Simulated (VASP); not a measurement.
# ZnCdS2 (P-4m2) in VASP: a series of runs, part 2 of 2

VASP 6.6.1.

**3. Single point, HSE06**

Contents of POSCAR:

```
ZnCdS2
1.0
    3.9584043568      0.0000000000      0.0000000000
    0.0000000000      3.9584043568      0.0000000000
    0.0000000000      0.0000000000      5.7011069234
Zn S Cd
1 2 1
Direct
    0.0000000000      0.0000000000      0.0000000000
    0.0000000000      0.5000000000      0.2240450101
    0.5000000000      0.0000000000      0.7759549899
    0.5000000000      0.5000000000      0.5000000000
```

Contents of INCAR.step1:

```
  PREC = Accurate
  ENCUT = 520
  EDIFF = 1E-5
  ISMEAR = 0
  SIGMA = 0.01
  LREAL = False
  LASPH = True
  NELM = 100
  ALGO = Normal
  ISIF = 2
  LWAVE = True
  GGA = PE
  NBANDS = 26
```

Contents of INCAR.step2:

```
  PREC = Accurate
  ENCUT = 520
  EDIFF = 1E-6
  ISMEAR = 0
  SIGMA = 0.01
  LREAL = False
  LASPH = True
  NELM = 100
  ALGO = Normal
  ISIF = 2
  LWAVE = False
  LCHARG = True
  GGA = PE
  LHFCALC = True
  HFSCREEN = 0.2079
  PRECFOCK = Normal
  LELF = True
  LVHAR = True
  ISTART = 1
  NBANDS = 26
```

Contents of KPOINTS:

```
Automatic mesh
0
Gamma
  4 4 2
```

Potentials or basis: VASP PAW PBE potentials, release 64 (Zn, S, Cd).

The run is started by

```
$ cat potpaw_PBE.64/Zn/POTCAR potpaw_PBE.64/S/POTCAR potpaw_PBE.64/Cd/POTCAR > POTCAR
$ cp INCAR.step1 INCAR
$ mpirun -np 1 vasp_std > vasp.out
$ cp INCAR.step2 INCAR
$ mpirun -np 1 vasp_std > vasp.out
```

OUTCAR:

```text
PREC = Accurate
   ENCUT = 520
   EDIFF = 1E-6
   ISMEAR = 0
   LREAL = False
   LASPH = True
   NELM = 100
   ISIF = 2
   GGA = PE
   LHFCALC = True
   HFSCREEN = 0.2079
   PRECFOCK = Normal
   ISTART = 1

 ion  position               nearest neighbor table
   1  0.000  0.000  0.000-   2 2.36   3 2.36   2 2.36   3 2.36
   2  0.000  0.500  0.224-   1 2.36   1 2.36   4 2.53   4 2.53
   3  0.500  0.000  0.776-   1 2.36   1 2.36   4 2.53   4 2.53
   4  0.500  0.500  0.500-   2 2.53   3 2.53   3 2.53   2 2.53

  LATTYP: Found a simple tetragonal cell.
 ALAT       =     3.9584043568
 C/A-ratio  =     1.4402538017

  Lattice vectors:

 A1 = (   3.9584043568,   0.0000000000,   0.0000000000)
 A2 = (   0.0000000000,   3.9584043568,   0.0000000000)
 A3 = (   0.0000000000,   0.0000000000,   5.7011069234)

Analysis of symmetry for initial positions (statically):
=====================================================================
 Subroutine PRICEL returns:
 Original cell was already a primitive cell.

 Routine SETGRP: Setting up the symmetry group for a
[... 165 lines left out ...]
  free energy    TOTEN  =       -15.90518540 eV

  energy without entropy =      -15.90518540  energy(sigma->0) =      -15.90518540

 E-fermi :   1.0594     XC(G=0):  -7.7590

 val. band max:        1.0038896852   @ k =   0.0000   0.0000   0.0000
 cond. band min:       3.5545234575   @ k =   0.0000   0.0000   0.0000
 fundamental gap:      2.5506337724
 Fermi energy:         1.0594042341

 k-point     1 :       0.0000    0.0000    0.0000
  band No.  band energies     occupation
      1     -12.9249      2.00000
      2     -11.9612      2.00000
      3      -7.7419      2.00000
      4      -7.7419      2.00000
      5      -7.6300      2.00000
      6      -7.5552      2.00000
[... 337 lines left out ...]
     25       9.9287      0.00000
     26      10.3559      0.00000

------------------------ aborting loop because EDIFF is reached ----------------------------------------

  FORCE on cell =-STRESS in cart. coord.  units (eV):
  Direction    XX          YY          ZZ          XY          YZ          ZX
  --------------------------------------------------------------------------------------
  -------------------------------------------------------------------------------------
  Total        0.6008683      0.6008683      0.3819416      0.0000000      0.0000000      0.0000000
  in kB       10.7768129     10.7768129      6.8502753      0.0000000      0.0000000      0.0000000
  external PRESSURE =       9.4679670 kB  Pullay stress =       0.0000000 kB

 VOLUME and BASIS-vectors are now :
 -----------------------------------------------------------------------------
  energy-cutoff  :      520.00
  volume of cell :       89.33
      direct lattice vectors                 reciprocal lattice vectors
     3.958404357  0.000000000  0.000000000     0.252627046  0.000000000  0.000000000
     0.000000000  3.958404357  0.000000000     0.000000000  0.252627046  0.000000000
     0.000000000  0.000000000  5.701106923     0.000000000  0.000000000  0.175404533

 POSITION                                       TOTAL-FORCE (eV/Angst)
 -----------------------------------------------------------------------------------
      0.00000      0.00000      0.00000        -0.000000      0.000000      0.000000
      0.00000      1.97920      1.27730         0.000000     -0.000000      0.083045
      1.97920      0.00000      4.42380         0.000000     -0.000000     -0.083045
      1.97920      1.97920      2.85055        -0.000000     -0.000000      0.000000
 -----------------------------------------------------------------------------------
    total drift:                                0.000003     -0.000002     -0.000008

  FREE ENERGIE OF THE ION-ELECTRON SYSTEM (eV)
  ---------------------------------------------------
  free  energy   TOTEN  =       -15.9051853971 eV

  energy  without entropy=      -15.9051853971  energy(sigma->0) =      -15.90518540
```

OSZICAR.step1:

```text
N       E                     dE             d eps       ncg     rms          rms(c)
DAV:   1     0.266715727015E+03    0.26672E+03   -0.17393E+04   624   0.147E+03
DAV:   2     0.870976548890E+01   -0.25801E+03   -0.24647E+03   652   0.345E+02
DAV:   3    -0.134643811139E+02   -0.22174E+02   -0.21984E+02   766   0.103E+02
DAV:   4    -0.138844375938E+02   -0.42006E+00   -0.41937E+00   702   0.142E+01
DAV:   5    -0.138910921038E+02   -0.66545E-02   -0.66523E-02   762   0.178E+00    0.105E+01
DAV:   6    -0.128971801046E+02    0.99391E+00   -0.16909E+00   902   0.280E+01    0.804E+00
DAV:   7    -0.128913070987E+02    0.58730E-02   -0.11362E+00   682   0.731E+00    0.405E+00
DAV:   8    -0.128846309800E+02    0.66761E-02   -0.11435E-01   700   0.389E+00    0.745E-01
DAV:   9    -0.128838303328E+02    0.80065E-03   -0.81683E-03   676   0.112E+00    0.227E-01
DAV:  10    -0.128840185945E+02   -0.18826E-03   -0.16896E-03   762   0.395E-01    0.938E-02
DAV:  11    -0.128842511466E+02   -0.23255E-03   -0.47670E-04   650   0.233E-01    0.680E-02
DAV:  12    -0.128842674966E+02   -0.16350E-04   -0.89705E-05   654   0.899E-02    0.934E-03
DAV:  13    -0.128842696646E+02   -0.21680E-05   -0.97851E-06   472   0.252E-02
   1 F= -.12884270E+02 E0= -.12884270E+02  d E =-.546968E-16
```

It took 34 min on 1 thread of Intel Xeon Platinum 8488C (Sapphire Rapids), shared host; peak memory 0.33 GiB.

What came out:

- Free energy: -15.9052 eV
- Pressure: 0.9 GPa
- Largest force: 0.083 eV/Å
- Band gap on the k mesh: 2.55 eV, direct

Forces on the atoms (eV/Å):
```
Zn   0.000  0.000  0.000
S    0.000  0.000  0.083
S    0.000  0.000 -0.083
Cd   0.000  0.000  0.000
```

Caveat: the k mesh is coarse (spacing up to 0.55 Å⁻¹), so the values aren't converged, least of all with exact exchange; the PAW data sets were made with another functional, which shifts forces and pressure a little.
